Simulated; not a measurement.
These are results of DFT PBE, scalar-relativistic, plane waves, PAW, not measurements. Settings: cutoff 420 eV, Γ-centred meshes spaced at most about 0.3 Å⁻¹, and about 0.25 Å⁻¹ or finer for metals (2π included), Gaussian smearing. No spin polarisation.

The zero of energy is the elements' standard structures at the same level (O₂ as a molecule); no fitted shifts are applied.

These are static total energies at zero pressure. Only the structures computed here compete, so a lower one can exist.

A search for La₂Zr₂O gave 6 distinct relaxed structures. Coordination counts La or Zr atoms around O (for each partner element, those within 1.25 times its shortest distance or 1.15 times the sum of covalent radii, where it is the nearest in units of that sum or under 1.3; a plus sign parts groups by distance over the sum of covalent radii; the shortest distance is added where it exceeds 1.18 times the sum of covalent radii). Cells relaxed within their symmetry can be saddle points.

Question: Which structure of La₂Zr₂O came out lowest?

Answer: The one with space group P-3m1 (No. 164), reached from: BaCd2Sb2 type (P-3m1). It has a = 3.415 Å, c = 11.721 Å, 23.7 Å³/atom, no gap on the mesh. La has 6 La at 3.41 Å, 3 Zr at 3.54 Å and 3 La at 3.95 Å; Zr is surrounded by 3 O at 2.31 Å, 3 Zr at 3.12 Å, 6 Zr at 3.41 Å and 3 La at 3.54 Å; O is surrounded by 6 Zr at 2.31 Å. Its energy over the elements is −0.86 eV/atom. A negative formation energy is needed for stability but isn't enough: competing phases decide. An observed structure of this formula, if there is one, may be missing.

```yaml
crystal:
  lattice:
    - [3.41453, 0.00000, 0.00000]
    - [-1.70727, 2.95707, 0.00000]
    - [0.00000, 0.00000, 11.72124]
  atoms:
    - { symbol: La, position: [0.66667, 0.33333, 0.64597] }
    - { symbol: La, position: [0.33333, 0.66667, 0.35403] }
    - { symbol: Zr, position: [0.66667, 0.33333, 0.10305] }
    - { symbol: Zr, position: [0.33333, 0.66667, 0.89694] }
    - { symbol: O, position: [0.00000, 0.00000, 0.00000] }
```

Question: How much higher is the P6/mmm structure with 30.4 Å³/atom and coordination O 2+6 (reached from: random cell)?

Answer: 1.23 eV/atom. It has no gap on its mesh.

Question: How much higher is the I4/mmm structure with 25.4 Å³/atom and coordination O 8 from 3.0 Å (reached from: Ce2BiO2 type (I4/mmm))?

Answer: 1.73 eV/atom. It has no gap on its mesh.

Some candidate types were left out of the draw beforehand, so a known form may be missing.
